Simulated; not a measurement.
## Sb2Ru, settings compared

input.yaml:

```yaml
crystal:
  lattice:
    - [5.763145, 0.0, 0.0]
    - [0.0, 6.635574, 0.0]
    - [0.0, 0.0, 3.233484]
  atoms:
    - { symbol: Ru, position: [0.0, 0.0, 0.0] }
    - { symbol: Ru, position: [0.5, 0.5, 0.5] }
    - { symbol: Sb, position: [0.1617, 0.3727, 0.0] }
    - { symbol: Sb, position: [0.8383, 0.6273, 0.0] }
    - { symbol: Sb, position: [0.6617, 0.1273, 0.5] }
    - { symbol: Sb, position: [0.3383, 0.8727, 0.5] }
  symmetry: { tolerance: 0.0003 }
kpoints:
  mp_grid: { grid: [3, 3, 6], shift: [0, 0, 0] }
magnetization:
  spin_polarized: false
scf:
  occupations: { method: fermi_dirac, width: 0.0942 }
hamiltonian:
  pseudopotentials: { kind: paw }
  xc: pbe
basis:
  ecutwfc: 420
output:
  forces: true
  stress: true
  eigenvalues: true
  write_density: true
  write_potential: true
  elf: true
  volumetric_format: npy
relax:
  max_steps: 40
  cell: {}
```

Launch command:

```bash
dft run input.yaml --threads 1 --pin off --max-ram 2560MiB --backend cpu --events-out ev --progress --plain --runs-dir out
```

Origin of the cell: a known structure type with other elements, at an estimated volume, so it need not be a known compound.

Output of this run (shortened):

```
Pseudopotentials: kind: paw
Pseudopotential: Ru, paw, valence charge 16, recommended cutoff 420 eV (normal), Ru.paw
Pseudopotential: Sb, paw, valence charge 15, recommended cutoff 420 eV (normal), Sb.paw
Functional definition: PBE
  exchange = pbe_x(kappa = kappa, mu = beta*pi^2/3)
  correlation = pbe_c(beta = beta)
Crystal: 6 atoms, lattice volume = 123.654 Å³
Basis set: ecut = 420 eV, 2427 PW (Γ), exchange–correlation on 80×90×48 points (8 copies of the dense FFT grid, shifted against one another)
Bands: 56, of which v1, the nominal top of the filled ones, is band 46 counted from 1 (45 counted from 0)
Symmetry: 8 space group operations
Space group: Pnnm (ITA 58), of the structure as read, at distance tolerance 1.5e-3 Å
k-points: 16 of 54
[… 4 lines left out …]
Initial density: superposition of atomic densities (neutral atoms: chi_scale 0, normalization atom), corrected by the library's trained network
Functional: x = pbe(κ = 0.804, μ = 0.219515), c = pbe(β = 0.066725)
SCF iter   1: F=—  HF=-37695.374319 eV  Δρ=3.76e-3  dr2=8.58e-3  defer=6
SCF iter   2: F=—  HF=-37695.373775 eV  Δρ=1.57e-3  dr2=1.75e-3  defer=7
SCF iter   3: F=—  HF=-37695.373803 eV  Δρ=2.67e-4  dr2=5.83e-5  defer=7
SCF iter   4: F=—  HF=-37695.373875 eV  Δρ=6.64e-5  dr2=4.02e-6  defer=7
SCF iter   5: F=—  HF=-37695.373877 eV  Δρ=1.66e-5  dr2=2.31e-7  defer=7
SCF iter   6: F=-37695.373877 eV  HF=-37695.373877 eV  Δρ=2.64e-6  dr2=7.52e-9
relax step   1: F+E_penalty+E_count = -37695.373877 eV  Δ(F+E_penalty+E_count) = +0.000e0 eV  max|allowed force component| = 2.893e0 eV/Å  Δτ_max = 0.0000 Å  P = +10.614 GPa  Ω = 123.654 Å³ […]
relax step   2: F+E_penalty+E_count = -37696.626383 eV  Δ(F+E_penalty+E_count) = -1.253e0 eV  max|allowed force component| = 2.792e-1 eV/Å  Δτ_max = 0.1947 Å  P = -0.160 GPa  Ω = 131.987 Å³ […]
relax step   3: F+E_penalty+E_count = -37696.511689 eV  Δ(F+E_penalty+E_count) = +1.147e-1 eV  max|allowed force component| = 3.646e-1 eV/Å  Δτ_max = 0.0869 Å  P = -1.363 GPa  Ω = 132.771 Å³ […]
relax step   4: F+E_penalty+E_count = -37696.670306 eV  Δ(F+E_penalty+E_count) = -4.392e-2 eV  max|allowed force component| = 6.702e-2 eV/Å  Δτ_max = 0.0351 Å  P = -0.137 GPa  Ω = 131.444 Å³ […]
relax step   5: F+E_penalty+E_count = -37696.671260 eV  Δ(F+E_penalty+E_count) = -9.540e-4 eV  max|allowed force component| = 9.794e-3 eV/Å  Δτ_max = 0.0063 Å  P = -0.036 GPa  Ω = 131.234 Å³ […]
relax step   6: F+E_penalty+E_count = -37696.671317 eV  Δ(F+E_penalty+E_count) = -5.740e-5 eV  max|allowed force component| = 2.181e-3 eV/Å  Δτ_max = 0.0007 Å  P = -0.007 GPa  Ω = 131.225 Å³ […]
relax step   7: F+E_penalty+E_count = -37696.673804 eV  Δ(F+E_penalty+E_count) = -2.487e-3 eV  max|allowed force component| = 2.329e-3 eV/Å  Δτ_max = 0.0000 Å  P = -0.020 GPa  Ω = 131.225 Å³  stress off target by 3.90e-2 GPa […]
SCF 7 converged in 9 iterations: F = -37696.673804 eV  dr2 = 1.60e-15
basis re-selected at this cell: Δ(F+E_penalty+E_count) = -2.487e-3 eV, ΔP = -0.013 GPa vs the last step (what re-selecting the basis moved, of the pressure what is left beyond the Pulay corre […]
SCF converged after 9 iterations
Free energy (F): -37696.673804 eV
Harris-Foulkes:  -37696.673804 eV  (|F-HF|=0.00e0)
Internal energy: -37696.643169 eV  (E = F + TS)
E sigma→0 (E₀):  -37696.658487 eV
Entropy (-TS):   -0.030635 eV (-5.106 meV/atom)
Fermi energy:    13.964773 eV
--- Per-component energies (eV) ---
  E_band       = -806.114343
  E_kinetic    = 1862.969202
  E_local      = -9222.651006  (includes V_loc(G=0)·N_el)
  E_nonlocal   = 2144.270595
  E_hartree    = 3855.093053
  E_xc         = -936.221192
  E_vxc        = -865.659015  (∫ρ·V_xc dr)
  E_paw        = -25231.552885  (= ΣΔE_a)
  E_vpaw       = -2435.229863  (= ΣTr[D̂ρ^β])
  E_aug_tail   = -0.000361  (compensation charges beyond the density's cutoff)
  E_ewald      = -10168.550574
  E_smearing   = -0.030635  (= −TS)
  Σ components = -37696.673804   (vs F -37696.673804, Δ=0.00e0)
--- Forces (eV/Å), atoms counted from 1 ---
  atom   1  Ru    -0.000000    -0.000000     0.000000
  atom   2  Ru     0.000000     0.000000     0.000000
  atom   3  Sb     0.000912     0.002329     0.000000
  atom   4  Sb    -0.000912    -0.002329     0.000000
  atom   5  Sb     0.000912    -0.002329     0.000000
  atom   6  Sb    -0.000912     0.002329     0.000000
  max |Σ_I F_I| component: 0.00e0 eV/Å
--- Stress (GPa, compression-positive) ---
       -0.039048       0.000000       0.000000
        0.000000      -0.006272       0.000000
        0.000000       0.000000      -0.015878
  P = ⅓ Tr σ = -0.0204 GPa (-0.204 kbar)
--- Relaxed structure (6 steps of the walk, 5 accepted, 1 SCFs on fresh bases) ---
  F+E_penalty+E_count = -37696.673804 eV   max|allowed force component| = 2.329e-3 eV/Å   (the final SCF, on the basis selected at the relaxed cell)
  cell:  # Å, volume = 131.2250 Å³
    - [6.024990, 0.0, 0.0]
    - [0.0, 6.745273, 0.0]
    - [0.0, 0.0, 3.228946]
  atoms:
    - { symbol: Ru, position: [2.605e-18, 0.0, 0.0] }
    - { symbol: Ru, position: [0.500000, 0.500000, 0.500000] }
    - { symbol: Sb, position: [0.182767, 0.357644, 0.0] }
    - { symbol: Sb, position: [0.817233, 0.642356, 0.0] }
    - { symbol: Sb, position: [0.682767, 0.142356, 0.500000] }
    - { symbol: Sb, position: [0.317233, 0.857644, 0.500000] }
```

The same input was run again with these changes:

1. `hamiltonian.hubbard` default → { sites: [{ species: Ru, l: d, u_eff: 1.0 }], double_counting: fll }; `scf.occupations.width` 0.0942 → default; `scf.occupations.method` fermi_dirac → tetrahedron_uncorrected
2. `magnetization` { spin_polarized: false } → { spin_polarized: true } (starts: small); typed moments: Ru1 0.2, Ru2 0.2, Sb3 0.2, Sb4 0.2, Sb5 0.2, Sb6 0.2
3. `kpoints.mp_grid.grid` [3, 3, 6] → [4, 4, 9]; `crystal.symmetry` { tolerance: 0.0003 } → { detect: false }; `hamiltonian.hubbard` default → { sites: [{ species: Ru, l: d, u_eff: 5.0 }], double_counting: fll }
4. `scf.mixing.preconditioner` default → kerker_dos; `scf.convergence.dr2_threshold` default → 0.0001

| run | end | SCF iterations | volume (Å³/atom) | max force component (eV/Å) | gap on mesh (eV) | moment (μB) | ΔE(σ→0) (meV/atom) |
| --- | --- | --- | --- | --- | --- | --- | --- |
| base | converged | 50 | 21.87 | 0.002 | – | – | 0 |
| 1 | converged | 47 | 21.81 | 0.001 | 0.22 | – | – |
| 2 | converged | 62 | 21.87 | 0.002 | – | 0.00 | 0.00 |
| 3 | converged | 60 | 21.74 | 0.000 | 0.31 | – | – |
| 4 | converged | 33 | 21.87 | 0.002 | – | – | 0.00 |

Energies are compared only where functional, datasets, charge and starting cell are the same.

Caveats of the base run: no moments, though an odd count or open d shells may carry them; no spin-orbit coupling, though heavy elements are present; the k mesh is coarse if the cell is a metal; the relaxation held the start's symmetry, so the end may be a saddle point.

Run 1: forces and stress under tetrahedra may miss the slope of the energy.
Run 2: a starting moment was lost.
Run 3: the displaced walk ended near the symmetry of the start; the program displaced the start to leave a saddle point.
Run 4: the SCF threshold is loose for forces.

The base run ran for 67 s on 1 thread of Arm Neoverse V1, with other jobs on the host, peak memory 0.44 GiB, from the program's own first density.
